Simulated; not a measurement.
What DFT gives for Na4CdAs2

```xyz
7
Lattice="2.8598 4.8862 0.0220 -2.8361 4.8725 0.0215 -2.8432 1.6594 9.5188" Properties=species:S:1:pos:R:3 pbc="T T T"
Cd   -5.5540    6.5885    9.4286
Na    0.0924    3.1079    1.7158
Na   -2.8407    8.2961    7.8606
As   -2.7950    4.8655    2.6317
As    0.1362    6.5325    7.0086
Na   -2.8644    4.7915    5.9033
Na   -0.0428    6.5540    3.6775
```

Single point with r2SCAN, no spin polarisation. Cutoff 500 eV, PAW datasets, 4×4×2 Γ-centred k mesh, fermi-dirac filling (width 0.1 eV).

**Question.** Metal or insulator?

**Answer.** Counting bands on this mesh leaves a gap of 0.25 eV, but it is narrow, so a finer mesh and a narrower smearing would have to settle it.

**Question.** What do density and ELF say about some of the short contacts?

**Answer.** Cd–As at 2.42 Å: least valence density 0.53 e/Å³ and ELF 0.41 there. Na–As at 3.22 Å: least valence density 0.07 e/Å³ and ELF 0.03 there. Na–Cd at 3.56 Å: least valence density 0.04 e/Å³ and ELF 0.03 there, so no covalent bond. Both are smooth PAW fields, read partly inside the augmentation spheres.

**Question.** Is it stable against the elements?

**Answer.** -0.34 eV an atom against the elements' usual phases (free molecules for gases, crystals otherwise, with no correction for O₂ or N₂), so it is bound against them; other compounds may still compete. Relaxing would lower it.

**Question.** What does the stress say?

**Answer.** The pressure is -3.4 GPa (compression positive), so with the atoms held at these fractions the cell would first shrink; the forces are large, so a full relaxation may end otherwise.

**Question.** Where is the largest force?

**Answer.** The largest is on Cd1: 1.69 eV/Å, components (-0.10, -0.08, 1.68). It makes 174° with the line to a nearest neighbour, As5 at 2.42 Å, pointing away from it.

Origin: a cell with some sites substituted, so it need not be a known compound. Caveats: the k mesh is coarse if the cell is a metal; atoms or cell far from equilibrium; the gap is not wide against the smearing.

Time and hardware: the run behind this (7 atoms in its input) took 71 s on 2 threads (processor not recorded). The program was a development build.
